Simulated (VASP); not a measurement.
# InH (Fm-3m) in VASP: notebook

Runs on InH. Level: PBE. Tasks: single point.

All numbers are computed with VASP 6.6.1; they aren't measurements. Logs are shortened: lines on timing, memory, paths and dates and some standing lists are left out, and cuts for length are marked.

## Step 1: Starting point

It takes space group Fm-3m (No. 225, cubic). The conventional cell has a = 4.990 Å, b = 4.990 Å, c = 4.990 Å, α = 90.00°, β = 90.00°, γ = 90.00°. In (site symmetry m-3m) is surrounded by 6 H at 2.49 Å. H (site symmetry m-3m) is surrounded by 6 In at 2.49 Å.

The cell comes from a database or a generator and needn't be the stable form of this composition.

## Step 2: Single point, PBE

The input, INCAR:

```
PREC     = Accurate       # precision mode
ENCUT    = 520            # plane-wave cutoff, eV
EDIFF    = 1E-6           # SCF threshold, eV
ISMEAR   = -1             # smearing method
SIGMA    = 0.15           # smearing width, eV
LREAL    = False          # projectors in reciprocal space
LASPH    = True           # aspherical terms in the spheres
NELM     = 60             # most SCF steps
ALGO     = Normal         # electronic algorithm
ISIF     = 2              # what is computed and relaxed
LWAVE    = False          # write WAVECAR
LCHARG   = True           # write CHGCAR
GGA      = PE             # functional
LELF     = True           # ELF
LVHAR    = True         
NBANDS   = 14             # bands
```

The input, KPOINTS:

```
regular mesh
0
Gamma
  14 14 14
```

The input, POSCAR:

```
InH
1.0
    0.0000000000      2.4949000000      2.4949000000
    2.4949000000      0.0000000000      2.4949000000
    2.4949000000      2.4949000000      0.0000000000
In H
1 1
Direct
    0.0000000000      0.0000000000      0.0000000000
    0.5000000000      0.5000000000      0.5000000000
```

Potentials or basis: VASP PAW PBE potentials, release 64 (In_d, H).

On the command line:

```console
> cat potpaw_PBE.64/In_d/POTCAR potpaw_PBE.64/H/POTCAR > POTCAR
> mpirun -np 1 vasp_std > vasp.out
```

OUTCAR:

```text
PREC = Accurate
   ENCUT = 520
   EDIFF = 1E-6
   ISMEAR = -1
   LREAL = False
   LASPH = True
   NELM = 60
   ISIF = 2
   GGA = PE

 ion  position               nearest neighbor table
   1  0.000  0.000  0.000-
   2  0.500  0.500  0.500-

  LATTYP: Found a face centered cubic cell.
 ALAT       =     4.9898000000

  Lattice vectors:

 A1 = (   0.0000000000,   2.4949000000,   2.4949000000)
 A2 = (   2.4949000000,   0.0000000000,   2.4949000000)
 A3 = (   2.4949000000,   2.4949000000,   0.0000000000)

Analysis of symmetry for initial positions (statically):
=====================================================================
 Subroutine PRICEL returns:
 Original cell was already a primitive cell.

 Routine SETGRP: Setting up the symmetry group for a
 face centered cubic supercell.

 Subroutine GETGRP returns: Found 48 space group operations
 (whereof 48 operations were pure point group operations)
 out of a pool of 48 trial point group operations.

The static configuration has the point symmetry O_h .

Analysis of symmetry for dynamics (positions and initial velocities):
=====================================================================
 Subroutine PRICEL returns:
 Original cell was already a primitive cell.

 Routine SETGRP: Setting up the symmetry group for a
 face centered cubic supercell.

 Subroutine GETGRP returns: Found 48 space group operations
 (whereof 48 operations were pure point group operations)
 out of a pool of 48 trial point group operations.

The dynamic configuration has the point symmetry O_h .

 Subroutine INISYM returns: Found 48 space group operations
 (whereof 48 operations are pure point group operations),
 and found     1 'primitive' translations

----------------------------------------------------------------------------------------

                                     Primitive cell

  volume of cell :      31.0591

  direct lattice vectors                    reciprocal lattice vectors
     0.000000000  2.494900000  2.494900000    -0.200408834  0.200408834  0.200408834
     2.494900000  0.000000000  2.494900000     0.200408834 -0.200408834  0.200408834
     2.494900000  2.494900000  0.000000000     0.200408834  0.200408834 -0.200408834

  length of vectors
     3.528321417  3.528321417  3.528321417     0.347118283  0.347118283  0.347118283

  position of ions in fractional coordinates (direct lattice)
[... 88 lines left out ...]
   TEBEG  =    0.0;   TEEND  =   0.0 temperature during run
   PSTRESS=    0.0 pullay stress
   NELECT =      14.0000    total number of electrons
   NUPDOWN=      -1.0000    fix difference up-down
   EMIN   =  10.00;   EMAX   =-10.00  energy-range for DOS
   EFERMI =   0.00;   METHOD = LEGACY
   ISMEAR =    -1;   SIGMA  =   0.15  broadening in eV -4-tet -1-fermi 0-gaus
   EFERMI_NEDOS =   21; number of points for ismear=-14 and -15
   IALGO  =     38    algorithm
   IMIX   =      4    mixing-type and parameters
     AMIX     =   0.40;   BMIX     =  1.00
     AMIX_MAG =   1.60;   BMIX_MAG =  1.00
  volume/ion in A,a.u.               =      15.53       104.80
  Fermi-wavevector in a.u.,A,eV,Ry     =   1.255223  2.372028 21.437147  1.575586
  Thomas-Fermi vector in A             =   2.388990
   LORBIT       =      0    0 simple, 1 ext, 2 COOP (PROOUT), +10 PAW based schemes
   GGA     = PE    functional components
   LHFCALC =     F    Hartree Fock is set to
   AEXX    =    0.0000 exact exchange contribution
   IVDW    =     0    specifies the selected vdW correction
   LEPSILON=     F    determine dielectric tensor
   LRPA    =     F    only Hartree local field effects (RPA)
 non-spin polarized calculation
  energy-cutoff  :      520.00
  volume of cell :       31.06
 maximum number of plane-waves:       872
 NGX is ok and might be reduce to    28
   NGX = 13   NGY = 13   NGZ = 13

 number of electron      14.0000001 magnetization

 Free energy of the ion-electron system (eV)
  ---------------------------------------------------
  ext. energy  EPLUGINS =         0.00000000
  ---------------------------------------------------
  free energy    TOTEN  =        -4.98528027 eV

  energy without entropy =       -4.94182152  energy(sigma->0) =       -4.96355090

 E-fermi :   6.3204     XC(G=0): -10.0386

 val. band max:        6.3186588276   @ k =   0.2857   0.0714   0.0000
 cond. band min:       6.3444279378   @ k =  -0.2857   0.4286   0.2143
 fundamental gap:      0.0257691102
 Fermi energy:         6.3203852092

 k-point     1 :       0.0000    0.0000    0.0000
  band No.  band energies     occupation
      1      -8.1920      2.00000
      2      -8.1920      2.00000
      3      -8.1920      2.00000
      4      -8.0796      2.00000
      5      -8.0796      2.00000
      6      -3.5851      2.00000
      7       9.9181      0.00000
      8      14.5912      0.00000
      9      14.5912      0.00000
     10      14.5912      0.00000
     11      17.3127      0.00000
     12      18.5791      0.00000
     13      18.5791      0.00000
     14      18.5791      0.00000
[... 377 lines left out ...]
      1      -8.2262      2.00000
      2      -8.1571      2.00000
      3      -8.1266      2.00000
      4      -8.0983      2.00000
      5      -8.0288      2.00000
      6      -2.1618      2.00000
      7       6.8980      0.04165
      8      11.1303      0.00000
      9      11.9002      0.00000
     10      12.8902      0.00000
     11      16.2904      0.00000
     12      18.7503      0.00000
     13      20.5943      0.00000
     14      21.0955      0.00000

 [... further k-points ...]

------------------------ aborting loop because EDIFF is reached ----------------------------------------

  FORCE on cell =-STRESS in cart. coord.  units (eV):
  Direction    XX          YY          ZZ          XY          YZ          ZX
  --------------------------------------------------------------------------------------
  -------------------------------------------------------------------------------------
  Total        0.1513901      0.1513901      0.1513901      0.0000000      0.0000000     -0.0000000
  in kB        7.8094149      7.8094149      7.8094149      0.0000000      0.0000000     -0.0000000
  external PRESSURE =       7.8094149 kB  Pullay stress =       0.0000000 kB

 VOLUME and BASIS-vectors are now :
 -----------------------------------------------------------------------------
  energy-cutoff  :      520.00
  volume of cell :       31.06
      direct lattice vectors                 reciprocal lattice vectors
     0.000000000  2.494900000  2.494900000    -0.200408834  0.200408834  0.200408834
     2.494900000  0.000000000  2.494900000     0.200408834 -0.200408834  0.200408834
     2.494900000  2.494900000  0.000000000     0.200408834  0.200408834 -0.200408834

 POSITION                                       TOTAL-FORCE (eV/Angst)
 -----------------------------------------------------------------------------------
      0.00000      0.00000      0.00000         0.000000      0.000000      0.000000
      2.49490      2.49490      2.49490         0.000000      0.000000     -0.000000
 -----------------------------------------------------------------------------------
    total drift:                               -0.000000     -0.000000     -0.000000

  FREE ENERGIE OF THE ION-ELECTRON SYSTEM (eV)
  ---------------------------------------------------
  free  energy   TOTEN  =        -4.9852802704 eV

  energy  without entropy=       -4.9418215234  energy(sigma->0) =       -4.96355090
```

It took 31 s on 1 thread of Intel Xeon Platinum 8488C (Sapphire Rapids), shared host; peak memory 0.19 GiB.

Results:

- Free energy: -4.9853 eV
- Pressure: 0.8 GPa
- Band gap on the k mesh: none (metal or under the smearing width)

## Step 3: Single point, PBE

This run uses another cell than the first one, of 9.94 Å³/atom, 0.640 times its volume.

The input, INCAR:

```
ALGO = Fast
EDIFF = 1E-6
ENCUT = 520
GGA = PE
ISIF = 2
ISMEAR = 0
LASPH = T
LCHARG = F
LREAL = F
LWAVE = F
NBANDS = 14
NELM = 80
PREC = Accurate
SIGMA = 0.05
```

The input, KPOINTS:

```
k-points
0
Gamma
  8 8 8
```

The input, POSCAR:

```
InH
1.0
    0.0000000000      2.1500000000      2.1500000000
    2.1500000000      0.0000000000      2.1500000000
    2.1500000000      2.1500000000      0.0000000000
In H
1 1
Direct
    0.0000000000      0.0000000000      0.0000000000
    0.5000000000      0.5000000000      0.5000000000
```

Potentials or basis: VASP PAW PBE potentials, release 64 (In_d, H).

On the command line:

```console
> cat potpaw_PBE.64/In_d/POTCAR potpaw_PBE.64/H/POTCAR > POTCAR
> mpirun -np 1 vasp_std > vasp.out
```

It took 9 s on 1 thread of Intel Xeon Platinum 8488C (Sapphire Rapids), shared host; peak memory 0.14 GiB.

Results (log left out):

- Free energy: -3.7532 eV
- Pressure: 52.4 GPa
- Band gap on the k mesh: none (metal or under the smearing width)

Levels at points of the mesh, in eV from the Fermi level:
```
           k point  band 5  band 6  band 7  band 8  band 9  band 10
(0.00, 0.00, 0.00)  -15.17  -14.27    5.78   10.85   10.85    10.85
(0.50, 0.00, 0.00)  -14.85   -8.92   -5.47    4.89    9.55     9.55
(0.50, 0.50, 0.00)  -14.76   -5.27   -4.42    2.79    3.13     3.13
```

Caveat: the pressure on the cell as given is tens of GPa.
